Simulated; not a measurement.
# Two states of TiClO

```
Ti Cl O
1.0
     3.89846    0.02923    0.04643
     0.02607    3.43434   -0.02571
     0.09836   -0.06109    8.48544
Ti Cl O
2 2 2
Direct
  0.99975 0.46978 0.11486
  0.51478 0.96562 0.87851
  0.97891 0.00342 0.29656
  0.42684 0.49543 0.70895
  0.96431 0.98671 0.94674
  0.48761 0.54287 0.05387
```

Level: r2SCAN; 500 eV; 5×5×2 (shifted by 0.5, 0.5, 0 steps) mesh; fermi-dirac occupations (width 0.1 eV); the program, fixed geometry.

State A: Ti1 up, Ti2 up (collinear spin). State B: Ti1 up, Ti2 down (collinear spin).

Q: Compare the two self-consistent states.

A: State A is lower by 3.8 meV an atom at zero smearing.

| state | free energy (meV/atom) | largest moment in a small sphere (μB) | net moment (μB/cell) | gap on mesh (eV) | pressure (GPa) | largest force (eV/Å) |
| --- | --- | --- | --- | --- | --- | --- |
| A | 0.0 | 0.71 | 2.00 | 0.50 | 1.8 | 3.55 |
| B | 4.2 | 0.68 | 0.01 | 0.65 | 1.9 | 3.51 |

Origin: a strained cell with displaced atoms, so it need not be a known compound. Caveats: an odd or shifted mesh can miss the band edges, so this level's true gap may be smaller; atoms or cell far from equilibrium.

Run times: two timed runs behind this (inputs of 6 atoms) took 2.7 min of wall time each, on one thread (processor not recorded). The program was a development build.
